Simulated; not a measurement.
Two free-standing sheets computed with a PAW code: WSe2 (2H monolayer, relaxed with r2SCAN, a = 3.314 Å); HgF2 (2H monolayer, relaxed with r2SCAN, a = 3.373 Å). Levels count from the vacuum; they are Kohn-Sham or hybrid levels of free sheets, without interface dipoles, strain from stacking or quasiparticle shifts. The cells were built from prototypes, so some may not be known phases; no magnetic order is allowed.

```
    level  WSe2 valence top (eV)  WSe2 conduction bottom (eV)  HgF2 valence top (eV)  HgF2 conduction bottom (eV)
      PBE                  -5.12                        -3.59                  -9.20                        -7.77
   r2SCAN                  -5.33                        -3.68                  -9.69                        -7.87
    HSE06                  -5.50                        -3.51                 -10.72                        -7.61
HSE06+SOC                  -5.18                        -3.53                 -10.49                        -7.61
     PBE0                  -5.83                        -3.19                 -11.13                        -7.26
```

Question: Work out the band offsets of the pair with HSE06+SOC.

Answer: Valence offset: -5.18 − (-10.49) = 5.31 eV, with WSe2 on top. Conduction offset: |-3.53 − (-7.61)| = 4.08 eV, with HgF2 lower.

Question: Which type of alignment is that, and where do carriers collect?

Answer: Type III: the conduction bottom of HgF2 lies 2.43 eV below the valence top of WSe2, so charge would flow and shift the levels. All levels in the table give this type.

Question: What is the lattice mismatch?

Answer: (3.373 − 3.314)/3.314 = +1.8 %, so a stack forms a moiré pattern or strains both layers.

Question: Do the edges of WSe2 straddle the water redox levels at pH 0, −4.44 and −5.67 eV?

Answer: The conduction bottom, -3.53 eV, lies 0.91 eV above H⁺/H₂, and the valence top, -5.18 eV, 0.49 eV above O₂/H₂O: no.

Only the levels marked +SOC include spin-orbit coupling.

Cost: 14 timed runs behind this (inputs of 3 atoms) took 6.1 to 91 s of wall time each (median 22 s), on 2 threads of AMD EPYC 7R13 (Zen 3), plus one NVIDIA H100 GPU for 10 of the runs. Of these: PBE band structure (2 runs), 6.1 to 10 s each on 2 threads; r2SCAN relaxation (2 runs), 9.4 to 33 s each on one NVIDIA H100 GPU, with 2 threads; HSE06 single point (2 runs), 15 to 42 s each on one NVIDIA H100 GPU, with 2 threads; PBE relaxation (2 runs), 44 to 91 s each on one NVIDIA H100 GPU, with 2 threads. Each time covers all that its run computed. The hosts were shared, and the program was a development build.
